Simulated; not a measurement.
All numbers below come from an electronic-structure code, DFT PBE, scalar-relativistic, plane waves, PAW. All cells share a 420 eV cutoff and Γ-centred k meshes spaced at most about 0.3 Å⁻¹ (about 0.25 or finer for metals, 2π included). No spin polarisation.

Each guess is relaxed in cell and atoms at zero pressure, on a coarse mesh first where it starts far from rest and then on a converged one. The steps can't lower the symmetry of the start, but it can rise. Energies are static (0 K, no zero-point motion).

Two unrelaxed guesses for Ga₃S₂:

A.

Space group P6/mmm (No. 191). a = 4.002 Å, b = 4.002 Å, c = 8.618 Å, α = 90.00°, β = 90.00°, γ = 120.00°
```tsv
atom	site	symmetry	x	y	z
Ga	2d	-6m2	0.3333	0.6667	0.5000
Ga	1b	6/mmm	0.0000	0.0000	0.5000
S	2c	-6m2	0.3333	0.6667	0.0000
```

B.

Space group Pm-3m (No. 221). a = 4.823 Å, b = 4.823 Å, c = 4.823 Å, α = 90.00°, β = 90.00°, γ = 90.00°
```csv
atom,site,symmetry,x,y,z
Ga,3c,4/mm.m,0.0000,0.5000,0.5000
S,1b,m-3m,0.5000,0.5000,0.5000
S,1a,m-3m,0.0000,0.0000,0.0000
```

**Question.** Where do they end, and which end is lower?

**Answer.** A ends lower, by 120 meV/atom. A: P6/mmm at 23.9 Å³/atom → P6/mmm at 20.3 Å³/atom; B: Pm-3m at 22.4 Å³/atom → Pm-3m at 25.5 Å³/atom. Counting S atoms around Ga (those within 1.25 times the shortest such distance or 1.15 times the sum of covalent radii, 1.27 where that leaves under three; the shortest distance is added where it exceeds 1.18 times the sum of covalent radii; a slash parts the counts of unlike sites), the end of A has Ga 2/12 from 3.7 Å and the end of B has Ga 2. End of A. Conventional cell: a = 4.838 Å, c = 5.002 Å. Around Ga on a site of symmetry -6m2 lie 2 S at 2.50 Å and 6 Ga at 2.79 Å; Ga on a site of symmetry 6/mmm is surrounded by 6 Ga at 2.79 Å; S has 2 Ga at 2.50 Å and 3 S at 2.79 Å. End of B. Conventional cell: a = 5.034 Å. Around Ga lie 2 S at 2.52 Å, 4 S at 3.56 Å and 8 Ga at 3.56 Å; S on its first site has 6 Ga at 2.52 Å; S on its second site has 12 Ga at 3.56 Å (long against covalent radii, as for large ions).

Ends held by symmetry can be saddle points. Neither end is the lowest form computed: that has space group P-6m2 (No. 187) and lies 250 meV/atom below the better end. Even the lowest of the cells shown lies +0.18 eV/atom against the elements. In P6/mmm, Pm-3m an odd number of electrons in the primitive cell allows no gap without spin; a larger cell or a magnetic state could open one. S stands nearly free of neighbours here, and without spin polarisation the energy of such atoms comes out too high. Some structure types and database cells were kept out of the candidates from the start, so a known form may be missing.
